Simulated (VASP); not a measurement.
Wanted: the native input for a VASP 6.6.1 run.

```
Task                   : single point
Functional             : r2SCAN
Potentials or basis    : VASP PAW PBE potentials, release 64 (Mo_sv, Se)
Cutoff                 : 520 eV
k mesh                 : 10 × 10 × 10
Occupations            : gaussian, width 0.01 eV
Spin                   : no spin polarisation
Dipole correction      : no
Further INCAR settings : ALGO = Normal; EDIFF = 1e-07; NBANDS = 20
```

MoSe2:

```
CELL_PARAMETERS angstrom
1.61925 0.93488 6.53312
-1.61925 0.93488 6.53312
0.00000 -1.86975 6.53312
ATOMIC_POSITIONS crystal
Mo 0.99997 0.99997 0.99997
Se 0.41898 0.41898 0.41898
Se 0.24771 0.24771 0.24771
```

The cell was built by a generator and needn't be a form met in nature.

The cell isn't the ideal one: biaxial_xy strain -2.1%.

The input as run:

POSCAR

```
MoSe2
1.0
    1.6192533149      0.9348763372      6.5331238605
   -1.6192533149      0.9348763372      6.5331238605
    0.0000000000     -1.8697526745      6.5331238605
Mo Se
1 2
Direct
   -0.0000262881     -0.0000262881     -0.0000262881
    0.4189844388      0.4189844388      0.4189844388
    0.2477085162      0.2477085162      0.2477085162
```

INCAR.step1

```
ALGO = Normal ; EDIFF = 1E-4
ENCUT = 520 ; GGA = PE
ISMEAR = 0 ; LASPH = T
LCHARG = F ; LREAL = F
LWAVE = T ; NBANDS = 20
NELM = 100 ; PREC = Accurate
SIGMA = 0.01
```

INCAR.step2

```
ALGO = Normal ; EDIFF = 1E-7
ENCUT = 520 ; ISIF = 2
ISMEAR = 0 ; ISTART = 1
LASPH = T ; LCHARG = F
LMIXTAU = T ; LREAL = F
LWAVE = F ; METAGGA = R2SCAN
NBANDS = 20 ; NELM = 100
PREC = Accurate ; SIGMA = 0.01
```

KPOINTS

```
k-points
0
Gamma
  10 10 10
```

Potentials or basis: VASP PAW PBE potentials, release 64 (Mo_sv, Se).

The run is started by

```console
$ cat potpaw_PBE.64/Mo_sv/POTCAR potpaw_PBE.64/Se/POTCAR > POTCAR
$ cp INCAR.step1 INCAR
$ mpirun -np 1 vasp_std > vasp.out
$ cp INCAR.step2 INCAR
$ mpirun -np 1 vasp_std > vasp.out
```

It gave:

```json
{
 "Pressure": "5.4 GPa",
 "Largest force": "0.003 eV/Å",
 "Band gap on the k mesh": "1.07 eV, indirect (least direct gap 1.92 eV)"
}
```

Caveat: the PAW data sets were made with another functional, which shifts forces and pressure a little.

It took 24 min on 1 thread of Intel(R) Xeon(R) Platinum 8488C (Sapphire Rapids), with other jobs on the host, peak memory 0.5 GiB.
